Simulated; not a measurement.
# Electron–phonon scattering in Re-Pt-Pt-Re stack of (111) layers, part 2 of 4

Aim: how strongly do electrons couple to phonons in Re-Pt-Pt-Re stack of (111) layers, and what resistivity does that give?

DFT PBE, scalar-relativistic, plane waves, PAW; PAW set soft_1.

So far: The starting structure; Rough relaxation; Relaxing cell and atoms.

## (4) Relaxing tightly for phonons

Residual forces and stress shift phonon frequencies, so the cell is relaxed again, with tight thresholds and the mesh and smearing of this input.

input.yaml

```yaml
crystal:
  lattice:
    - [2.7247923607, 0.0, 0.0]
    - [-1.3623961803, 2.3597394045, 0.0]
    - [0.0, 0.0, 37.3792790878]
  atoms:
    - { symbol: Re, position: [0.0, 0.0, 0.1461266104] }
    - { symbol: Pt, position: [0.3333333333, 0.6666666667, 0.2049212647] }
    - { symbol: Pt, position: [0.6666666667, 0.3333333333, 0.2710012366] }
    - { symbol: Re, position: [0.0, 0.0, 0.3297958909] }
  periodic: [true, true, false]
kpoints:
  mp_grid: { grid: [12, 12, 1] }
hamiltonian:
  xc: pbe
  pseudopotentials: { kind: paw, paw: { folder: soft_1 } }
scf:
  occupations: { method: methfessel_paxton, width: 0.2 }
output:
  forces: true
  stress: true
  eigenvalues: true
relax:
  adjacent_minimum: "off"
  f_tol: 0.001
  max_steps: 60
  cell: { stress_2d_tol: 0.002 }
```

On the command line:

```sh
dft run input.yaml --threads 4 --pin off --max-ram 12288MiB --backend cpu --events-out ev --progress --plain --runs-dir out
```

Numbers of over 12 decimals in the logs are rounded to 6 here.

What it wrote:

```text
[the first part of the log is left out]
  E_vpaw       = -938.218644  (= ΣTr[D̂ρ^β])
  E_aug_tail   = 0.002316  (compensation charges beyond the density's cutoff)
  E_ewald      = 189036.061046
  E_smearing   = -0.002463  (= −TS)
  E_closure    = 0.000000  (closes the sum)
  Σ components = -46785.528053   (vs F -46785.528053, Δ=0.00e0)
[...]
--- 2D stress c σ (N/m, compression-positive) ---
        0.000338      -0.000000       0.000000
        0.000000       0.000338       0.000000
        0.000000       0.000000       0.000000
  P = ½ c Tr σ = 0.0003 N/m
--- Band table (eV; the first three rows and the last of 19) ---
[...]
--- Relaxed structure (5 steps of the walk, 5 accepted, 1 SCFs on fresh bases) ---
[...]
cell:  # Å, volume = 240.2006 Å³
    - [2.723995, -2.885912551877279e-11, 0]
    - [-1.361997, 2.359049, 0]
    - [0, 0, 37.3792790878]
  atoms:
    - { symbol: Re, position: [0, 0, 0.146068] }
    - { symbol: Pt, position: [0.333333, 0.666667, 0.204907] }
    - { symbol: Pt, position: [0.666667, 0.333333, 0.271016] }
    - { symbol: Re, position: [0, 0, 0.329854] }
```

The job ended after 16 s (4 threads of Arm Neoverse V2, shared host; peak memory 0.69 GiB).

Little changed from the start: no atom moved by 0.005 Å and no cell edge by 0.1 %.

## (5) Phonons: q 2×2×1, k 6×6×1

Couplings are defined for a stable lattice alone, so phonons come first.

input.yaml

```yaml
crystal:
  lattice:
    - [2.7239948244, 0.0, 0.0]
    - [-1.3619974122, 2.3590487177, 0.0]
    - [0.0, 0.0, 37.3792790878]
  atoms:
    - { symbol: Re, position: [0.0, 0.0, 0.1460683388] }
    - { symbol: Pt, position: [0.3333333333, 0.6666666667, 0.2049069471] }
    - { symbol: Pt, position: [0.6666666667, 0.3333333333, 0.2710155542] }
    - { symbol: Re, position: [0.0, 0.0, 0.3298541625] }
  periodic: [true, true, false]
kpoints:
  mp_grid: { grid: [6, 6, 1] }
hamiltonian:
  xc: pbe
  pseudopotentials: { kind: paw, paw: { folder: soft_1 } }
scf:
  occupations: { method: methfessel_paxton, width: 0.2 }
output:
  eigenvalues: true
phonons:
  method: dfpt
  qmesh: [2, 2, 1]
  temperatures: { t_max: 1000, t_step: 50 }
  qpath:
    path:
      - [0.0, 0.0, 0.0]
      - [0.5, 0.0, 0.0]
      - [0.33333333, 0.33333333, 0.0]
      - [0.0, 0.0, 0.0]
    npoints: 10
```

What it wrote:

```text
Warning: crystal.symmetry: narrowed to the stabiliser of the run's FFT grids — unitary ops 12 → 6. A phonons.method: dfpt run fills in the rows of the dynamical matrix that it does not solve by its symmetry operations, which is exact only for operations that map its FFT grids onto themselves: filled in by any other, the frequencies could depend on the order in which like atoms are typed, or, by more than the grids' own error, on where the crystal sits among the grids' points. Excluded: 6 operations. The run can therefore solve more perturbations, solve them on more k-points, or both, and cost more. [rest of the remark cut]
[...]
Crystal: 4 atoms, lattice volume = 240.201 Å³
Basis set: ecut = 420 eV, 4739 PW (Γ), exchange–correlation on 40×40×500 points (8 copies of the dense FFT grid, shifted against one another)
Bands: 40, of which v1, the nominal top of the filled ones, is band 33 counted from 1 (32 counted from 0)
Symmetry: 12 space group operations
k-points: 7 of 36 (irreducible under 6 space group operations, time reversal used)
[...]
SCF iter   1: F=—  HF=-46789.381364 eV  |F-HF|=—  |Δ(HF+E_count)|=         —  Δρ=7.64e-2  dr2=6.58e1  ethr=3.10e-3  ⟨swp⟩=13.3  Hψ=2079  notcnv=0
[...]
SCF iter  16: F=-46785.281149 eV  HF=-46785.281149 eV  |F-HF|=6.55e-11  |Δ(HF+E_count)|=  3.64e-11  S|Δr|=    0.00e0  Δρ=2.90e-8  dr2=2.29e-12  ethr=1.00e-12  ⟨swp⟩=18.7  Hψ=2344  notcnv=0
SCF 1 converged in 16 iterations: F = -46785.281149 eV  dr2 = 2.29e-12
[...]
phonons: the bands overlap, so this run is a metal and interpolates without the dipole-dipole term. If the crystal is really an insulator or semiconductor, its LO-TO splitting is missing
NSCF: frozen V_eff on 7 k-points
WARN: eigensolver did not converge (k=5): 1 band(s) unlocked after 2 eigensolves, warm-restarted (20 sweeps on the last) at ethr=3.09e-12 eV (storage-precision floor; scheduled 1.00e-12 eV) (lowest unlocked band 39, counted from 0; max residual 9.35e-6 eV among the unlocked bands, 9.35e-6 eV over every band; other slots of this pass that fall short are told together in one closing line; warning suppressed until the next SCF loop or pass starts)
[...]
DFPT response loops at q = (0, 0, 0) (fractional): preconditioner auto → none (partly filled bands, converged f_vac=0.704); β = 0.50; Broyden in place of MSR1
[...]
SCF converged after 16 iterations
Stability not checked: this state was not tested for a lower state beside it, because cold or Methfessel-Paxton smearing, or corrected tetrahedra, fill the levels in a way that the test cannot read (fill_not_monotonic; see scf.lower_state_search)
Free energy (F): -46785.281149 eV
[...]
Internal energy: -46785.239374 eV  (E = F + TS)
E sigma→0 (E₀):  -46785.270706 eV
Entropy (-TS):   -0.041775 eV (-10.444 meV/atom)
Fermi energy:    -5.535117 eV
[...]
--- Band table (eV; the first three rows and the last of 7) ---
  k-point 0: bands = [... 29 lower, -7.6699, -7.6699, -6.3611, -6.3611, -6.3363, -6.2306, -6.2306, -5.5704, ... 3 higher]
  k-point 1: bands = [... 29 lower, -7.4978, -7.4134, -7.0274, -6.7601, -6.4527, -5.5803, -5.5646, -5.4803, ... 3 higher]
  k-point 2: bands = [... 29 lower, -6.9355, -6.7996, -6.7236, -5.7438, -5.2567, -4.1680, -4.1377, -3.9381, ... 3 higher]
  k-point 6: bands = [... 29 lower, -7.3131, -6.2627, -6.2627, -5.5066, -5.5066, -4.5038, -4.2154, -0.2968, ... 3 higher]
--- Phonons (Γ-DFPT): 8 representative perturbations + reference (Σ response iterations 38) ---
  ASR residual: 1.367e-4 → 0.000e0 eV/Å²; symmetrization residual: 1.566e-4 eV/Å²
  The last average, over the group as it would stand without the narrowing to the FFT grids, took up to 8.293e-6 eV/Å² of the zone centre's force constants
  ASR residual per site (eV/Å²): 6.13e-6 1.25e-4 1.37e-4 9.20e-6
  Γ frequencies (cm⁻¹): -15.89 -15.89 0.00 0.00 0.00 63.70 63.70 73.16 82.25 82.25 155.43 171.71
--- Phonons (arbitrary-q DFPT): 2 irreducible q on the 2×2×1 mesh ---
  q = [0.0000, 0.0000, 0.0000] (star 1, of the zone-centre solve; hermiticity 2.62e-5, symmetrization 3.30e-12, taken by the last average 6.95e-7): -15.89 -15.89 -0.00 -0.00 0.00 63.70 63.70 73.16 82.25 82.25 155.43 171.71
  q = [0.0000, -0.5000, 0.0000] (star 3, 12 solved perturbations on 13 of 36 k-point pairs; hermiticity 7.09e-6, symmetrization 3.60e-6, taken by the last average 4.59e-7): -158.80 -150.55 -119.93 -116.80 104.01 108.63 112.35 115.96 140.07 146.35 204.88 208.03
  sum rule: each row above includes the acoustic sum rule's correction from the zone centre's row sums; it moved no ω² by more than (0.44 cm⁻¹)²
  mesh force constants: q→R imaginary residual 8.70e-18; ASR residual 1.367e-4 → 0.000e0 eV/Å²; symmetrization residual 1.954e-14 eV/Å²
  interpolated dispersion: 31 rows × 12 modes
  density of states and harmonic sums: on the 26×26×1 q-mesh, interpolated from the force constants of a 2×2×1 supercell (no non-analytic term)
  largest difference from the sums on the solved wave vectors: F 9.54e-2 eV, S 1.27e-4 and C_V 3.95e-5 eV/K
  zero-point energy: 0.062887 eV/cell   skipped modes (ω ≤ 0): 272, of them read as no rigid motion or as one in doubt: 269 (3.882e0 modes/cell left out, lowest -158.80 cm⁻¹)   left out of the sums: 3.24e-1 of the cell's modes: C_V's classical limit lies that fraction below 3 k_B per atom; for a crystal, a wire or a layer, F and S can be off by more, and a phonons.interpolated_qmesh denser along its periods is the remedy for the sampling
```

Elapsed: 76 s, on 4 threads; peak memory 1 GiB.

This step gave:

```yaml
share_of_imaginary_modes_in_the_plain_interpolation_between_solved_wavevectors: 0.3246
highest_frequency_solved_or_plainly_interpolated: 208.0 cm⁻¹
```

Solved on the 2×2×1 mesh alone; all other wavevectors are interpolated. Phonon branches along the path, in cm⁻¹:

| point | branch 1 | branch 2 | branch 3 | branch 4 | branch 9 | branch 10 | branch 11 | branch 12 |
| --- | --- | --- | --- | --- | --- | --- | --- | --- |
| Γ | -16 | -16 | 0 | 0 | 82 | 82 | 155 | 172 |
| halfway | -105 | -99 | -62 | -51 | 123 | 145 | 149 | 154 |
| M | -159 | -150 | -120 | -117 | 140 | 146 | 205 | 208 |
| halfway | -137 | -127 | -125 | -122 | 131 | 138 | 196 | 200 |
| K | -131 | -129 | -70 | -70 | 170 | 174 | 174 | 178 |
| halfway | -111 | -101 | -74 | -71 | 120 | 141 | 158 | 162 |
| Γ | -16 | -16 | 0 | 0 | 82 | 82 | 155 | 172 |

Lowest modes at the softest wavevector of the mesh. The modes at q = (0.000, 0.500, 0.000) (shares of kinetic energy by element, %) (negative means imaginary):

| mode | frequency (cm⁻¹) | Re % | Pt % |
| --- | --- | --- | --- |
| 1 | -158.8 | 100 | 0 |
| 2 | -150.5 | 100 | 0 |
| 3 | -119.9 | 99 | 1 |
| 4 | -116.8 | 99 | 1 |
| 5 | 104.0 | 0 | 100 |
| 6 | 108.6 | 20 | 80 |

Displacements in mode 1 (-158.8 cm⁻¹), the largest set to 1, in the home cell:
```
Re1 -1.00  0.00  0.00
Pt2  0.01  0.00  0.00
Pt3  0.01  0.00  0.00
Re4  1.00  0.00  0.00
```

Displacements in mode 3 (-119.9 cm⁻¹), the largest set to 1, in the home cell:
```
Re1  0.00  0.09 -1.00
Pt2  0.00  0.00  0.12
Pt3  0.00  0.00  0.12
Re4  0.00 -0.09  1.00
```

Among the solved wavevectors the lowest mode, translations apart, is -159 cm⁻¹, imaginary.

## (6) Phonons by linear response: q 3×3×1, k 9×9×1

An imaginary mode on so few k-points may come from the sampling, so the phonons are repeated with another q and k mesh.

input.yaml, as its differences from that of step 5:

```diff
@@ -12,3 +12,3 @@
 kpoints:
-  mp_grid: { grid: [6, 6, 1] }
+  mp_grid: { grid: [9, 9, 1] }
 hamiltonian:
@@ -22,3 +22,3 @@
   method: dfpt
-  qmesh: [2, 2, 1]
+  qmesh: [3, 3, 1]
   temperatures: { t_max: 1000, t_step: 50 }
```

What it wrote:

```text
[...]
Crystal: 4 atoms, lattice volume = 240.201 Å³
Basis set: ecut = 420 eV, 4739 PW (Γ), exchange–correlation on 40×40×500 points (8 copies of the dense FFT grid, shifted against one another)
Bands: 40, of which v1, the nominal top of the filled ones, is band 33 counted from 1 (32 counted from 0)
Symmetry: 12 space group operations
k-points: 12 of 81 (irreducible under 6 space group operations, time reversal used)
[...]
SCF iter   1: F=—  HF=-46789.534033 eV  |F-HF|=—  |Δ(HF+E_count)|=         —  Δρ=7.76e-2  dr2=7.01e1  ethr=3.10e-3  ⟨swp⟩=14.2  Hψ=3602  notcnv=0
[...]
SCF iter  13: F=-46785.513968 eV  HF=-46785.513968 eV  |F-HF|=1.38e-10  |Δ(HF+E_count)|=  1.16e-10  S|Δr|=    0.00e0  Δρ=2.55e-8  dr2=2.12e-12  ethr=1.00e-12  ⟨swp⟩=19.8  Hψ=4018  notcnv=0
SCF 1 converged in 13 iterations: F = -46785.513968 eV  dr2 = 2.12e-12
[...]
SCF converged after 13 iterations
[...]
Free energy (F): -46785.513968 eV
[...]
Internal energy: -46785.516547 eV  (E = F + TS)
E sigma→0 (E₀):  -46785.514613 eV
Entropy (-TS):   0.002579 eV (0.645 meV/atom)
Fermi energy:    -5.535243 eV
[...]
--- Band table (eV; the first three rows and the last of 12) ---
  k-point 0: bands = [... 29 lower, -7.6597, -7.6597, -6.3914, -6.3914, -6.3239, -6.2476, -6.2476, -5.5531, ... 3 higher]
  k-point 1: bands = [... 29 lower, -7.5322, -7.3130, -6.6802, -6.6167, -6.3641, -6.0825, -5.9534, -5.8264, ... 3 higher]
  k-point 2: bands = [... 29 lower, -7.4914, -7.3951, -7.3652, -6.9151, -6.2291, -5.1216, -4.9337, -4.8807, ... 3 higher]
  k-point 11: bands = [... 29 lower, -7.3588, -6.2548, -6.2548, -5.4860, -5.4860, -4.4856, -4.2012, -0.2465, ... 3 higher]
[...]
ASR residual: 1.962e-4 → 0.000e0 eV/Å²; symmetrization residual: 9.287e-5 eV/Å²
[...]
ASR residual per site (eV/Å²): 1.96e-4 5.32e-5 1.01e-4 1.07e-4
[...]
--- Phonons (arbitrary-q DFPT): 3 irreducible q on the 3×3×1 mesh ---
[...]
q = [0.3333, 0.3333, 0.0000] (star 2, 8 solved perturbations in 256 linear systems a pass and spin channel, the states on 45 of 81 k-point pairs; hermiticity 5.41e-6, symmetrization 4.85e-7, taken by the last average 1.94e-6): 103.87 108.95 108.95 128.85 128.85 140.37 151.11 151.11 170.23 178.25 180.89 180.89
[...]
interpolated dispersion: 31 rows × 12 modes
[...]
zero-point energy: 0.093177 eV/cell   skipped modes (ω ≤ 0): 3   left out of the sums: 3.43e-4 of the cell's modes: C_V's classical limit lies that fraction below 3 k_B per atom; for a crystal, a wire or a layer, F and S can be off by more, and a phonons.interpolated_qmesh denser along its periods is the remedy for the sampling
```

Elapsed: 4.7 min, on 4 threads; peak memory 1.5 GiB.

This step gave:

| Quantity | Value |
| --- | --- |
| zero point energy | 0.09318 eV/cell |
| share of imaginary modes in the plain interpolation between solved wavevectors | 0 |
| highest frequency, solved or plainly interpolated | 210.1 cm⁻¹ |

Solved on the 3×3×1 mesh alone; all other wavevectors are interpolated. Phonon branches along the path, in cm⁻¹:

| point | branch 1 | branch 2 | branch 3 | branch 4 | branch 9 | branch 10 | branch 11 | branch 12 |
| --- | --- | --- | --- | --- | --- | --- | --- | --- |
| Γ | 0 | 0 | 0 | 29 | 95 | 95 | 155 | 175 |
| halfway | 61 | 70 | 71 | 83 | 148 | 157 | 165 | 170 |
| M | 74 | 82 | 107 | 108 | 172 | 176 | 210 | 210 |
| halfway | 91 | 104 | 105 | 112 | 162 | 168 | 200 | 202 |
| K | 104 | 109 | 109 | 129 | 170 | 178 | 181 | 181 |
| halfway | 74 | 81 | 83 | 90 | 151 | 162 | 170 | 173 |
| Γ | 0 | 0 | 0 | 29 | 95 | 95 | 155 | 175 |

Among the solved wavevectors the lowest mode, translations apart, is 29 cm⁻¹, so these are real on this k mesh. This mesh lacks the wavevector at which the coarser one was unstable.

[end of part 2 of 4]

[Logs are printed without paths, hosts, clocks, repeated set-up lines and the standing remarks that a program may print on its own settings, such as how far it seeks lower states.]

[Hosts, paths, dates, database ids (printed as entryN), source tags and the programs' standing remarks are cut or masked in the printed files.]
